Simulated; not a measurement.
**La2TeO2: settings compared**

Input:

```yaml
crystal:
  lattice:
    - [0.0, 4.132013, 0.0]
    - [4.132013, 0.0, 0.0]
    - [2.066007, 2.066007, -6.532293]
  atoms:
    - { symbol: Te, position: [0.0, 0.0, 0.0] }
    - { symbol: O, position: [0.25, 0.75, 0.5] }
    - { symbol: O, position: [0.75, 0.25, 0.5] }
    - { symbol: La, position: [0.33894, 0.33894, 0.32212] }
    - { symbol: La, position: [0.66106, 0.66106, 0.67788] }
  symmetry: { tolerance: 0.0003 }
kpoints:
  mp_grid: { grid: [5, 5, 5], shift: [0, 0, 0] }
magnetization:
  spin_polarized: false
scf:
  occupations: { method: methfessel_paxton, width: 0.0653 }
hamiltonian:
  pseudopotentials: { kind: paw }
  xc: pbe
basis:
  ecutwfc: 420
output:
  forces: true
  stress: true
  eigenvalues: true
```

Run with:

```bash
dft run input.yaml --threads 1 --pin off --max-ram 2560MiB --backend cpu --events-out ev --progress --plain --runs-dir out
```

Origin of the cell: a known structure type with other elements, at an estimated volume, so it need not be a known compound.

Output of this run (shortened):

```
SCF iter   1: F=—  HF=-20625.047090 eV  Δρ=2.43e-3  dr2=3.94e-3
SCF iter   2: F=—  HF=-20625.048289 eV  S|Δr|=    0.00e0  Δρ=1.37e-3  dr2=1.37e-3  defer=1
SCF iter   3: F=—  HF=-20625.049584 eV  S|Δr|=    0.00e0  Δρ=3.31e-4  dr2=1.49e-4  defer=1
SCF iter   4: F=—  HF=-20625.049546 eV  S|Δr|=    0.00e0  Δρ=1.57e-4  dr2=3.16e-5  defer=2
SCF iter   5: F=—  HF=-20625.049530 eV  S|Δr|=    0.00e0  Δρ=1.46e-4  dr2=2.41e-5  defer=2
SCF iter   6: F=—  HF=-20625.049525 eV  S|Δr|=    0.00e0  Δρ=2.63e-5  dr2=7.99e-7  defer=3
SCF iter   7: F=-20625.049525 eV  HF=-20625.049525 eV  S|Δr|=    0.00e0  Δρ=4.73e-6  dr2=2.20e-8
SCF 1 converged in 7 iterations: F = -20625.049525 eV  dr2 = 2.20e-8
SCF converged after 7 iterations
Stability not checked: this state was not tested for a lower state beside it, because cold or Methfessel-Paxton smearing, or corrected tetrahedra, fill the levels in a way that the test cannot read (fill_not_monotonic; […]
Free energy (F): -20625.049525 eV
Harris-Foulkes:  -20625.049525 eV  (|F-HF|=8.13e-9)
Internal energy: -20625.049525 eV  (E = F + TS)
E sigma→0 (E₀):  -20625.049525 eV
Fermi energy:    11.356265 eV
--- Per-component energies (eV) ---
  E_band       = -286.344316
  E_kinetic    = 918.562085
  E_local      = -2620.788515  (includes V_loc(G=0)·N_el)
  E_nonlocal   = -20.922793
  E_hartree    = 1304.890946
  E_xc         = -553.396205
  E_vxc        = -591.347264  (∫ρ·V_xc dr)
  E_paw        = -15813.507172  (= ΣΔE_a)
  E_vpaw       = -581.628086  (= ΣTr[D̂ρ^β])
  E_aug_tail   = 0.004719  (compensation charges beyond the density's cutoff)
  E_ewald      = -3839.892591
  E_smearing   = 0.000000  (= −TS)
  Σ components = -20625.049525   (vs F -20625.049525, Δ=0.00e0)
--- Forces (eV/Å), atoms counted from 1 ---
  atom   1  Te     0.000000    -0.000000     0.000000
  atom   2  O     -0.000000     0.000000     0.000000
  atom   3  O      0.000000    -0.000000     0.000000
  atom   4  La    -0.000000    -0.000000     0.591601
  atom   5  La     0.000000     0.000000    -0.591601
  max |Σ_I F_I| component: 1.11e-16 eV/Å
--- Stress (GPa, compression-positive) ---
        2.034718       0.000000       0.000000
        0.000000       2.034718       0.000000
        0.000000       0.000000       1.974814
  P = ⅓ Tr σ = 2.0148 GPa (20.148 kbar)
```

The same input was run again with these changes:

1. `scf.occupations.width` 0.0653 → default; `scf.occupations.method` methfessel_paxton → tetrahedron_uncorrected
2. `scf.occupations.width` 0.0653 → 0.1; `scf.n_extra_bands` default → 32
3. `scf.algorithm` default → direct_min; `basis.ecutrho_ratio` default → 8
4. `hamiltonian.xc` pbe → lda+u; `scf.max_iter` default → 80

| run | end | SCF iterations | P (GPa) | max force component (eV/Å) | moment (μB) | ΔE(σ→0) (meV/atom) |
| --- | --- | --- | --- | --- | --- | --- |
| base | converged | 7 | 2.01 | 0.592 | – | 0 |
| 1 | converged | 7 | 2.01 | 0.592 | – | 0.00 |
| 2 | converged | 6 | 2.01 | 0.592 | – | 0.00 |
| 3 | converged | 9 | 2.01 | 0.592 | – | 0.00 |
| 4 | input refused | 0 | – | – | – | – |

Energies are compared only where functional, datasets, charge and starting cell are the same.

Caveats of the base run: no spin-orbit coupling, though heavy elements are present.

Time of the base run: 3.5 s on 1 thread of Intel(R) Xeon(R) Platinum 8375C CPU @ 2.90GHz (Ice Lake), on a shared host, peak memory 0.43 GiB, from the program's own first density.
